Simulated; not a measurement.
# Si2Sn (ordering on diamond): the band gap by level of theory

All numbers come from an electronic-structure code. The cell comes from a prototype generator: it can be a known phase or a hypothetical one. No magnetic order is allowed.

Structure: an ordered 6-atom cell of Si2Sn on the diamond lattice (P-3m1), at its r2SCAN minimum. The symmetry is P-3m1 (No. 164, trigonal); a = 4.018 Å, c = 10.342 Å in the conventional setting, 24.10 Å³ an atom. Si is surrounded by 3 Si at 2.41 Å and 1 Sn at 2.60 Å; Si is surrounded by 4 Si at 2.35–2.41 Å; Sn is surrounded by 1 Si at 2.60 Å and 3 Sn at 2.74 Å.

```xyz
6
Lattice="4.0184 0.0000 0.0000 -2.0092 3.4800 0.0000 0.0000 0.0000 10.3417" Properties=species:S:1:pos:R:3 pbc="T T T"
Si    0.0000    2.3200    7.0178
Si    0.0000    0.0000    3.9942
Sn    2.0092    1.1600    0.7272
Si    0.0000    0.0000    6.3475
Si    2.0092    1.1600    3.3239
Sn    0.0000    2.3200    9.6145
```

Relaxed lattice by functional, symmetry kept:

| functional | k mesh | a (Å) | c (Å) | volume (Å³/atom) |
| --- | --- | --- | --- | --- |
| PBE | 12×12×4 | 4.029 | 10.524 | 24.66 |
| r2SCAN | 6×6×2 | 4.018 | 10.342 | 24.10 |

Gaps on the r2SCAN cell, each the least over its mesh and the special points:
```json
{"level": "PBE", "k mesh": "12×12×4", "gap (eV)": "none (overlap 0.86)", "kind": "–", "edges": "–", "least direct gap (eV)": "–", "rough cost": "15 core-seconds"}
{"level": "PBE+SOC", "k mesh": "12×12×4", "gap (eV)": "none (overlap 0.80)", "kind": "–", "edges": "–", "least direct gap (eV)": "–", "rough cost": "80 core-seconds"}
{"level": "r2SCAN", "k mesh": "12×12×4", "gap (eV)": "none (overlap 0.96)", "kind": "–", "edges": "–", "least direct gap (eV)": "–", "rough cost": "25 core-seconds"}
```
All runs use a smearing of 0.02 eV.
Wave cutoffs: 420 eV, 500 eV (r2SCAN).
Points off the special ones are mesh points or PBE's searched band edges, reused at the other levels.
Costs come from shared machines and give only the order; PBE's includes the band path. The runs had 4 threads of Intel(R) Xeon(R) 6975P-C (Granite Rapids), with other jobs on the host.

With r2SCAN the bands overlap by 0.96 eV (counted from 1, band 22 peaks at Γ–A (0.50 of the way from Γ) and band 23 bottoms out at k = (0, 0.417, 1/4)): no gap. PBE+SOC gives no gap: the lowest nominally empty band dips 0.80 eV below the top of the last filled one (its bottom at k = (0, 0.417, 1/4), the top at Γ–A (0.50 of the way from Γ)), so the cell is a metal or semimetal at this level.

No level opens a gap, but no hybrid is among them, and semilocal functionals can close a real gap.

Only the levels marked +SOC include spin-orbit coupling.

Coordinates of k points refer to the reciprocal vectors of the primitive cell of the runs.
